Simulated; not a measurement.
# ThS: pressure and energy above relaxed cell against volume per atom

All results are calculated. Plane-wave density functional theory, PAW datasets, Gaussian smearing 0.05 eV: one cell in which all forces lie under 0.002 eV/angstrom; stress (xx yy zz yz xz xy) and pressure positive in compression; site moments are of spin alone; formation energy from the elements run alike, uncorrected.

Cell of the first row (space group F-43m, No. 216):
```
cell vectors (Å)
   0.0000     3.1440     3.1440
   3.1440     0.0000     3.1440
   3.1440     3.1440     0.0000
atoms (fractions of the cell vectors)
Th  0.00000  0.00000  0.00000
S   0.25000  0.25000  0.25000
```

Settings of every row: paw set soft_2; functional r2SCAN; spin treatment none; moment partition spheres; spin axis none; wave cutoff 500 eV; k mesh 10x10x10; SCF start atoms; lower state search light; symmetry use detected.

Atom first moment, atom hubbard u: 0 on all atoms.

Limits: formation energy without spin-orbit coupling on heavy elements; the cell comes from a prototype or a list of computed structures and needn't be the stable phase.

| row | volume per atom (Å³) | pressure (GPa) | energy above relaxed cell (meV per atom) | formation energy (eV per atom) |
| --- | --- | --- | --- | --- |
| 1 | 31.077 | 3.185 | 12.38 | -1.2874 |
| 2 | 31.724 | 1.501 | 2.95 | -1.2968 |
| 3 | 32.243 | 0.270 | 0.1 | -1.2997 |
| 4 | 32.372 | -0.021 | 0 | -1.2998 |
| 5 | 33.019 | -1.397 | 2.89 | -1.2969 |
| 6 | 33.667 | -2.640 | 11.08 | -1.2887 |
| 7 | 34.638 | ? | ? | ? |

Question: what pressure and energy above relaxed cell should row 7 give?

Worked fit of pressure. Take u = (V_r/V)^(2/3) − 1 with V_r = 32.308 Å³ an atom, which is twice the finite (Eulerian) strain; such expansions in the strain, on which the Birch-Murnaghan equation of state is built, carry the rest volume and the bulk modulus. The shown rows have u = 0.02624, 0.01224, 0.00134, -0.00132, -0.01441, -0.02709. Least squares give pressure = 0.1222 + 109.438 × u + 276.44 × u² GPa; a straight line predicts inner rows, each left out in turn, worse (root mean square 0.076 against 0.0017 GPa). The rows lie off it by 0.001, -0.002, 0.001, 0.001, 0.000, 0.000. The pressure vanishes at u = -0.0011, or V = 32.36 Å³ an atom, and there the bulk modulus at fixed shape and fractions is B = −V dP/dV = (2/3)(1 + u) dP/du = 72.5 GPa. The withheld row has u = -0.04536, so the fit gives 0.1222 + 109.438 × (-0.04536) + 276.44 × (-0.04536)² = -4.273 GPa.

The calculation gave -4.282 GPa. The fit lies 0.009 GPa (0.12 % of the column's range) above it; its largest miss of a shown row is 0.002 GPa. This row lies beyond the range of the fit.

Worked fit of energy above relaxed cell. Take u = (V_r/V)^(2/3) − 1 with V_r = 32.308 Å³ an atom, which is twice the finite (Eulerian) strain; such expansions in the strain, on which the Birch-Murnaghan equation of state is built, carry the rest volume and the bulk modulus. The shown rows have u = 0.02624, 0.01224, 0.00134, -0.00132, -0.01441, -0.02709. Least squares give energy above relaxed cell = 0.018 + 38.32 × u + 16490.1 × u² meV per atom; a straight line predicts inner rows, each left out in turn, worse (root mean square 4.5 against 0.0061 meV per atom). The rows lie off it by 0.00, -0.01, 0.00, 0.00, 0.00, 0.00. Its lowest point lies at u = -0.0012, or V = 32.36 Å³ an atom, and the curvature there gives the bulk modulus at fixed shape and fractions, B = (4/9)(1 + u)² E″(u)/V = 72.4 GPa. The withheld row has u = -0.04536, so the fit gives 0.018 + 38.32 × (-0.04536) + 16490.1 × (-0.04536)² = 32.21 meV per atom.

The calculation gave 32.16 meV per atom. The fit lies 0.05 meV per atom (0.16 % of the column's range) above it; its largest miss of a shown row is 0.01 meV per atom. This row lies beyond the range of the fit.

The other values of row 7: formation energy -1.2676 eV per atom.

Run times: 7 timed runs behind this (r2SCAN single point; inputs of 2 atoms) needed 5.1 to 6.7 s of wall time each (median 5.9 s), on 2 threads (processor not recorded). The program was a development build.
